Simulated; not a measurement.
Computed with DFT PBE, scalar-relativistic, plane waves, PAW. All cells share a 420 eV cutoff and Γ-centred k meshes spaced at most about 0.3 Å⁻¹ (about 0.25 or finer for metals, 2π included). No spin polarisation.

These are static total energies at zero pressure.

Compare these two cells of Hf₅F, each relaxed at this level.

1.

```yaml
crystal:
  lattice:
    - [3.18030, 0.00000, 0.00000]
    - [-1.59015, 2.75422, 0.00000]
    - [0.00000, 0.00000, 13.75890]
  atoms:
    - { symbol: Hf, position: [0.66667, 0.33333, 0.86491] }
    - { symbol: Hf, position: [0.00000, 0.00000, 0.68872] }
    - { symbol: Hf, position: [0.66667, 0.33333, 0.50000] }
    - { symbol: Hf, position: [0.00000, 0.00000, 0.31128] }
    - { symbol: Hf, position: [0.66667, 0.33333, 0.13509] }
    - { symbol: F, position: [0.00000, 0.00000, 0.00000] }
```

2.

```yaml
crystal:
  lattice:
    - [3.11767, 0.00000, 0.00000]
    - [0.00000, 3.11767, 0.00000]
    - [0.00000, 0.00000, 12.55847]
  atoms:
    - { symbol: Hf, position: [0.50000, 0.50000, 0.31364] }
    - { symbol: Hf, position: [0.50000, 0.50000, 0.68636] }
    - { symbol: Hf, position: [0.00000, 0.00000, 0.14355] }
    - { symbol: Hf, position: [0.00000, 0.00000, 0.85645] }
    - { symbol: Hf, position: [0.00000, 0.00000, 0.50000] }
    - { symbol: F, position: [0.50000, 0.50000, 0.00000] }
```

Question: Which is lower in energy, and by how much?

Answer: Cell 1 is lower, by 121 meV/atom. Cell 1 has space group P-6m2 (No. 187), 20.1 Å³/atom and no gap on its mesh; cell 2 has space group P4/mmm (No. 123), 20.3 Å³/atom and no gap. Counting Hf atoms around F (those within 1.25 times the shortest such distance or 1.15 times the sum of covalent radii, 1.27 where that leaves under three; the shortest distance is added where it exceeds 1.18 times the sum of covalent radii), cell 1 has F 6 and cell 2 has F 8 from 2.8 Å. Both come from invented guesses.

Spin–orbit coupling, which can matter for Hf, is left out. A magnetic state wasn't ruled out in cells without spin, among them P-6m2, P4/mmm. Cells relaxed within their symmetry can be saddle points.
